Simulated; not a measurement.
**Field gradients at the nuclei in ZrO2 under strain**

The cell is a refined structure from the COD, relaxed with PBE at fixed cell and then changed (z compressed by 3 %, ions relaxed).

```xyz
12
Lattice="5.1420 0.0000 0.0000 0.0000 5.2087 0.0000 -0.8464 0.0000 5.0847" Properties=species:S:1:pos:R:3 pbc="T T T"
Zr    1.2414    0.2084    1.0652
Zr    3.4774    2.8127    1.4771
Zr    3.0542    5.0003    4.0195
Zr    0.8182    2.3960    3.6076
O     0.1504    1.8806    1.6158
O     4.5685    4.4850    0.9266
O     4.1452    3.3280    3.4690
O    -0.2729    0.7237    4.1581
O     1.8887    3.9542    2.4686
O     2.8301    1.3498    0.0738
O     2.4069    1.2545    2.6161
O     1.4655    3.8588    5.0110
```

Atom numbers follow the list; atoms alike are taken as one site, whose name carries the number of the first.

Computed with an electronic-structure code: DFT, PBE, plane waves and PAW, scalar-relativistic, 420 eV cutoff, Γ-centred 6×6×6 k-points, Fermi–Dirac smearing 0.02 eV.

Conventions: |V_zz| ≥ |V_yy| ≥ |V_xx|, η = (V_xx − V_yy)/V_zz, C_Q = eQV_zz/h.

91Zr: I = 5/2, Q = -176.0 mb; ¹⁷O: I = 5/2, Q = -25.58 mb. Nuclear quadrupole moments: year-2017 set (Pyykkö).

```tsv
site	atoms (order as listed)	first shell	V_zz (10²¹ V/m²)	η	C_Q (MHz)
Zr	1, 2, 3, 4	7 O at 2.05–2.21 Å	7.08	0.00	-30.1
O5	5, 6, 7, 8	3 Zr at 2.05–2.16 Å	1.47	0.95	-0.906
O9	9, 10, 11, 12	4 Zr at 2.13–2.21 Å	-1.49	0.72	0.922
```

Without spin–orbit coupling (the program notes it for Zr) the gradients can shift by some per cent, and by up to a factor of two, as the program warns. At this changed cell the PBE pressure is 9 GPa. Where η is near 1 the sign of V_zz means little.

The run behind this (12 atoms in its input) took 37 s on 4 threads of Arm Neoverse V2, with a peak memory of 0.91 GiB. Launch command: `dft run input.yaml --threads 4 --pin off --max-ram 8192MiB --backend cpu --events-out ev --progress --plain --runs-dir out`. The host was shared, so the time is rough. The program was a development build.
